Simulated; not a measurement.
## H started on an As site in zincblende AlAs, 64 atoms, charge −1

Level of theory: DFT, PBEsol, PAW, plane waves.

Command:

```sh
dft run in.yaml --threads 8 --pin off --max-ram 118750MiB --runs-dir r --events-out ev --progress --plain --backend cuda --devices 0, --max-vram 170GiB
```

The input less its lattice and atoms (starting moments on atoms near the defect: 1 μB in all):

```yaml
crystal:
  symmetry: { detect: false }
kpoints:
  mp_grid: { grid: [1, 1, 1], shift: [0.25, 0.25, 0.25] }
hamiltonian:
  xc: pbesol
total_charge: -1
magnetization:
  spin_polarized: true
scf:
  occupations: { method: fermi_dirac, width: 0.01 }
relax:
  f_tol: 0.03
  max_steps: 80
  escape_saddle: false
  adjacent_minimum: "off"
output:
  forces: true
  eigenvalues: true
  populations: true
  charged_corrections: { epsilon: 10.1 }
```

Start:

```
Al As H
1.0
    11.34820    0.00000    0.00000
     0.00000   11.34820    0.00000
     0.00000    0.00000   11.34820
Al As H
32 31 1
Cartesian
  0.0122 0.0576 0.0358
  0.0110 11.3403 5.6582
  11.3469 5.6586 0.0004
  11.3280 5.7044 5.6622
  5.6827 0.0480 11.3350
  5.6843 11.3352 5.6675
  5.6622 5.6912 0.0254
  5.6991 5.6621 5.6541
  2.8423 2.8450 0.0118
  2.8464 2.8548 5.7000
  2.8188 8.4694 0.0062
  2.8078 8.5159 5.6719
  8.5017 2.7990 0.0007
  8.5595 2.8372 5.6950
  8.5164 8.5599 11.3282
  8.4753 8.5270 5.6584
  2.8432 0.0083 2.8236
  2.7923 0.0259 8.5224
  2.8330 5.6669 2.8164
  2.8238 5.6778 8.5269
  8.5127 0.0163 2.8275
  8.5276 0.0212 8.5012
  8.4893 5.7025 2.7838
  8.4756 5.6963 8.5003
  11.3429 2.8336 2.8114
  0.0050 2.8575 8.5332
  11.3277 8.5252 2.8377
  0.0009 8.5172 8.5145
  5.6566 2.8168 2.8248
  5.6865 2.8592 8.4943
  5.6353 8.5125 2.8316
  5.6821 8.4849 8.5106
  1.4312 1.4026 1.4421
  1.4184 1.4251 7.1088
  1.3864 7.0673 1.4218
  1.4134 7.0845 7.0858
  7.0697 1.4341 1.4413
  7.1173 1.4467 7.0723
  7.1190 7.0940 1.4146
  4.3004 4.2728 1.4113
  4.2831 4.2645 7.0712
  4.2174 9.8829 1.4443
  4.2320 9.9141 7.0846
  9.9576 4.2356 1.4557
  9.9210 4.2612 7.0914
  9.9214 9.9192 1.4425
  9.9543 9.8962 7.0891
  4.2648 1.4417 4.2525
  4.2465 1.4420 9.9449
  4.2489 7.1029 4.2710
  4.2647 7.0832 9.9388
  9.9326 1.4203 4.2629
  9.9159 1.4363 9.9125
  9.9225 7.0440 4.2807
  9.9500 7.0970 9.9200
  1.4171 4.2575 4.2410
  1.4347 4.2923 9.9334
  1.3965 9.9115 4.2566
  1.4279 9.9147 9.9216
  7.0913 4.2556 4.2582
  7.0719 4.2365 9.9226
  7.0284 9.9553 4.2397
  7.1065 9.9318 9.9407
  7.0956 7.1328 7.1281
```

Steps:

| step | energy less the first (eV) | largest force component (eV/Å) |
| --- | --- | --- |
| start | 0.000 | 0.789 |
| 1 | -0.921 | 0.391 |
| 2 | -1.095 | 0.200 |
| 3 | -1.176 | 0.315 |
| 4 | -1.253 | 0.202 |
| 5 | -1.299 | 0.102 |
| 6 | -1.520 | 1.037 |
| 7 | -1.840 | 0.519 |
| 8 | -2.106 | 0.280 |
| 9 | -2.280 | 0.184 |
| 10 | -2.320 | 0.115 |
| 11 | -2.331 | 0.058 |
| 12 | -2.338 | 0.022 |

A structure on the way, about -1.10 eV from the start:

```
Al As H
1.0
    11.34820    0.00000    0.00000
     0.00000   11.34820    0.00000
     0.00000    0.00000   11.34820
Al As H
32 31 1
Direct
  0.99977 0.99996 0.99970
  0.99791 0.99784 0.50125
  0.99729 0.50147 0.99757
  0.99875 0.50022 0.49978
  0.50095 0.99752 0.99757
  0.49974 0.99938 0.50010
  0.50011 0.50014 0.99904
  0.51982 0.51978 0.51882
  0.25075 0.25092 0.00003
  0.25263 0.25311 0.50212
  0.25059 0.74926 0.99815
  0.25156 0.75024 0.50022
  0.74916 0.25123 0.99810
  0.75052 0.25217 0.50001
  0.74965 0.75011 0.99670
  0.73148 0.73207 0.51470
  0.25027 0.00017 0.25052
  0.25102 0.99867 0.74956
  0.25237 0.50212 0.25274
  0.25175 0.50027 0.74978
  0.74900 0.99884 0.25114
  0.74971 0.99736 0.74889
  0.74974 0.50024 0.25110
  0.73154 0.51558 0.73175
  0.00005 0.25059 0.25050
  0.99846 0.25171 0.74965
  0.99787 0.74944 0.25115
  0.99675 0.74939 0.74916
  0.50175 0.25292 0.25306
  0.50015 0.25170 0.74976
  0.49957 0.75001 0.25127
  0.51472 0.73233 0.73235
  0.12525 0.12555 0.12490
  0.12503 0.12551 0.62448
  0.12479 0.62437 0.12515
  0.12509 0.62543 0.62517
  0.62385 0.12539 0.12487
  0.62546 0.12568 0.62481
  0.62524 0.62590 0.12491
  0.37562 0.37602 0.12617
  0.38094 0.38120 0.62374
  0.37498 0.87498 0.12441
  0.37853 0.87209 0.62643
  0.87448 0.37522 0.12454
  0.87192 0.37917 0.62668
  0.87418 0.87498 0.12433
  0.86943 0.86963 0.62153
  0.37528 0.12620 0.37580
  0.37534 0.12524 0.87462
  0.38041 0.62423 0.38052
  0.37848 0.62631 0.87187
  0.87484 0.12494 0.37523
  0.87424 0.12456 0.87409
  0.87163 0.62636 0.37827
  0.86915 0.62232 0.86938
  0.12576 0.37585 0.37568
  0.12505 0.37579 0.87486
  0.12487 0.87469 0.37506
  0.12392 0.87436 0.87411
  0.62421 0.38084 0.38047
  0.62617 0.37891 0.87172
  0.62581 0.87209 0.37838
  0.62237 0.87002 0.86912
  0.61861 0.63036 0.63489
```

End:

```xyz
64
Lattice="11.3482 0.0000 0.0000 0.0000 11.3482 0.0000 0.0000 0.0000 11.3482" Properties=species:S:1:pos:R:3 pbc="T T T"
Al   11.3336    0.0145    0.0110
Al   11.3439   11.3372    5.6823
Al   11.3452    5.6850   11.3345
Al    0.0650    5.6397    5.6368
Al    5.7174   11.3222   11.3178
Al    5.7257   11.3085    5.6818
Al    5.7254    5.6855   11.3055
Al    5.7860    5.8654    5.8576
Al    2.8696    2.8442    0.0007
Al    2.8935    2.8356    5.6741
Al    2.8425    8.5305    0.0480
Al    2.8395    8.5166    5.6580
Al    8.4987    2.9140   11.2624
Al    8.5270    2.8679    5.6628
Al    8.5150    8.4897   11.2982
Al    8.4914    8.0913    6.0635
Al    2.8694    0.0041    2.8407
Al    2.8437    0.0512    8.5269
Al    2.8931    5.6774    2.8321
Al    2.8403    5.6608    8.5126
Al    8.4993   11.2660    2.9113
Al    8.5148   11.3003    8.4855
Al    8.5273    5.6652    2.8638
Al    8.4945    6.0682    8.0929
Al    0.0045    2.8248    2.8218
Al   11.3258    2.8570    8.5062
Al   11.3257    8.5095    2.8546
Al    0.0348    8.5406    8.5364
Al    5.7267    2.8529    2.8495
Al    5.7191    2.8963    8.5014
Al    5.7187    8.5061    2.8916
Al    5.5804    8.4046    8.4031
As    1.4431    1.4171    1.4135
As    1.4154    1.4444    7.0841
As    1.4149    7.0878    1.4417
As    1.4347    7.0970    7.0940
As    7.1262    1.4122    1.4084
As    7.1188    1.4288    7.0912
As    7.1189    7.0946    1.4258
As    4.3160    4.2613    1.3998
As    4.2902    4.2913    7.0813
As    4.3118    9.9328    1.4433
As    4.2209    9.9714    7.0844
As    9.9301    4.2566    1.4060
As    9.9460    4.3032    7.0726
As    9.9086    9.9156    1.4100
As    9.9375    9.8802    7.0756
As    4.3162    1.4028    4.2578
As    4.3121    1.4479    9.9282
As    4.2883    7.0868    4.2861
As    4.2194    7.0877    9.9694
As    9.9298    1.4103    4.2542
As    9.9081    1.4126    9.9117
As    9.9463    7.0746    4.2993
As    9.9396    7.0805    9.8793
As    1.4795    4.2222    4.2191
As    1.4198    4.2445    9.9369
As    1.4195    9.9409    4.2416
As    1.4500    9.9649    9.9609
As    7.0752    4.3168    4.3133
As    7.1807    4.4601    9.7326
As    7.1801    9.7353    4.4565
As    7.0533    9.8419    9.8390
H     5.8471    7.1712    7.1748
```

Self-consistency was reached.

Time: 18 s of wall time on one NVIDIA GB200 with 8 processor threads, on a host shared with other runs; peak host memory 2.3 GiB.

How much energy did the relaxation gain, and which atom moved most?

2.34 eV in 12 steps, from a start with small random displacements; atom 64 (H) moved 1.25 Å, the median atom 0.06 Å (drift of the whole cell removed).

The moment started at 1 μB and ended at 1.0 μB; no other spin state is shown. The one k point has no symmetry partners, which can distort the end along one axis.
